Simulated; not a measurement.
CoSi$_{4}$Ru$_{3}$ (P4/mmm) at 2 levels of theory

One geometry, relaxed with PBE; plane waves with PAW potentials, scalar-relativistic. Collinear spin, ending at 0.7 μB a primitive cell. Gaps are the least over mesh and band path; pressure is positive in compression.

```yaml
crystal:
  lattice:
    - [5.79519, 0.00000, 0.00000]
    - [0.00000, 5.79519, 0.00000]
    - [0.00000, 0.00000, 2.92405]
  atoms:
    - { symbol: Co, position: [0.50000, 0.50000, 0.00000] }
    - { symbol: Si, position: [0.74464, 0.74464, 0.50000] }
    - { symbol: Si, position: [0.74464, 0.25536, 0.50000] }
    - { symbol: Si, position: [0.25536, 0.74464, 0.50000] }
    - { symbol: Si, position: [0.25536, 0.25536, 0.50000] }
    - { symbol: Ru, position: [0.00000, 0.00000, 0.00000] }
    - { symbol: Ru, position: [0.00000, 0.50000, 0.00000] }
    - { symbol: Ru, position: [0.50000, 0.00000, 0.00000] }
```

```json
{"level": "PBE", "cutoff (eV)": "420", "k mesh": "8×8×12", "gap (eV)": "0", "pressure (GPa)": "0.0", "largest moment (μB)": "0.61"}
```

Question: What comes out on the same cell with r2SCAN?

Answer:
```
 level  cutoff (eV)  k mesh  gap (eV)  pressure (GPa)  largest moment (μB)
r2SCAN          500  8×8×12         0            -5.8                 1.08
```

The state reached may not be the lowest one.

It was reached by relaxing an invented guess, and it needn't be the stable form of this composition.

Time and hardware: 3 of the runs behind this (inputs of 8 atoms) took 4 to 9.5 min of wall time each, on one thread of AMD EPYC 7R43 (Zen 3). Among them: PBE cell relaxation, 5.7 min; r2SCAN single point, 9.5 min. This isn't a like-for-like benchmark. The hosts were shared with other jobs. The program was a development build.
